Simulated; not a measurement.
## Charge transition levels of Cu started on a Si site in diamond Si

Supercell of 64 atoms (a = 10.866 Å, b = 10.866 Å, c = 10.866 Å, α = 90.00°, β = 90.00°, γ = 90.00°), the single k point (¼, ¼, ¼) without its symmetry partners, the program with PAW and plane waves, without spin–orbit coupling. Each charge state was relaxed with PBEsol; where several starts ran, each row takes the lowest. The valence top and gap of the host come from its small cell on a dense mesh, with the band extrema sought between the mesh points, lined up by the mean potential. Energies hold the monopole and alignment terms (assumed dielectric constant 11.7) and put the Fermi level at the host's valence top.

PBEsol (host gap 0.46 eV):

| charge | energy less that of q = +1 (eV) | moment (μB) | nearest atoms to the placed atom or the middle of the vacant sites (Å) |
| --- | --- | --- | --- |
| +1 | 0.000 | 0 (no spin) | Si 2.24, Si 2.33, Si 2.33, Si 2.33 |
| 0 | -0.020 | 1.0 | Si 2.24, Si 2.29, Si 2.30, Si 2.32 |
| −1 | 0.273 | 2.0 | Si 2.24, Si 2.28, Si 2.28, Si 2.28 |

Task: Where do the PBEsol transition levels lie? A level (q/q′) is [E(q′) − E(q)]/(q − q′).

Result: Among the charges computed, from the valence top: (+1/0) at -0.02 eV, below the gap; (0/−1) at 0.29 eV.

A level within a few tenths of an eV of an edge may be shallow, or near the edge only because that functional's gap is too small. A cell of this size at one k point can't place a shallow carrier.

A level outside the gap means that one of its two charge states isn't stable for a Fermi level in the gap, in this cell.

Among the computed charges, the neutral centre is lowest in the lower part of the gap and the negative one near the conduction edge, but both levels lie too close to a band edge for this order to be firm. Substitutional copper is a deep centre in silicon: its filled d shell lies low, and the electrically active states are mainly vacancy-like t₂ combinations of silicon dangling bonds, mixed with copper d character. They are partly filled in the neutral state and can take up further electrons. The moment of 2.0 μB at q = −1 fits two unpaired electrons in this manifold.

Experiment places the donor level inside the gap, whereas here it falls at -0.02 eV. Besides the narrow PBEsol gap, a likely cause is the spin-free treatment of the positive state: a spin-polarised solution, if lower in energy, would raise this level. The acceptor level would be unaffected by that change. Whether the centre can bind a second extra electron, as expected for substitutional copper, remains untested.

Wall-clock times: PBEsol single point (4 runs), 1.5 to 18 s each on 2 to 8 threads, plus one NVIDIA GB300 GPU for one of the runs; PBEsol relaxation (3 runs, 64 atoms), 4.9 s to 1.7 min each on 7 to 8 threads, plus one NVIDIA GB300 GPU for 2 of the runs. They ran on 2 to 8 threads of Arm Neoverse V2 (where recorded), plus one NVIDIA GB300 GPU for 3 of the runs. The times give a sense of scale, and aren't a controlled comparison. Some machines were shared, and the program was a development build.
